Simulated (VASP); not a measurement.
MoN2, 3 atoms in the cell. The structure is trigonal, space group R3m (No. 160). The conventional cell has a = 3.180 Å, b = 3.180 Å, c = 11.659 Å, α = 90.00°, β = 90.00°, γ = 120.00°. Mo (site symmetry 3m) is surrounded by 6 N at 2.01 to 2.22 Å. N (site symmetry 3m) has 1 N at 2.08 Å and 3 Mo at 2.22 Å as nearest neighbours. N (site symmetry 3m) is surrounded by 3 Mo at 2.01 Å and 1 N at 2.08 Å. The cell was built by a generator and isn't the measured one. The cell isn't the ideal one: a relaxed cell with its volume scaled by 1.09.

```yaml
Program: VASP 6.6.1
Task: relaxation of shape and atoms at fixed volume
Functional: PBE
Dispersion: D3(BJ)
Potentials_or_basis: VASP PAW PBE potentials, release 64 (Mo_sv, N)
Cutoff: 520 eV
k_mesh: 3 × 3 × 3
Occupations: gaussian, width 0.02 eV
Spin: no spin polarisation
Further_INCAR_settings: ALGO = Fast; EDIFF = 1e-07; IBRION = 2; EDIFFG = -0.002; NSW = 80; ISIF = 4
```

Potentials or basis: VASP PAW PBE potentials, release 64 (Mo_sv, N).

Command:

```sh
$ cat potpaw_PBE.64/Mo_sv/POTCAR potpaw_PBE.64/N/POTCAR > POTCAR
$ mpirun -np 1 vasp_std > vasp.out
```

Hardware: 1 thread of AMD EPYC 9R45 96-Core Processor (Zen 5), on a shared host.

Problem. How long does it take, and how much memory?

Solution. Run time: 38 s on 1 thread of AMD EPYC 9R45 96-Core Processor (Zen 5) (shared host), peak memory 0.15 GiB. Counts: scf iterations 96, k points 6, ion steps 15.
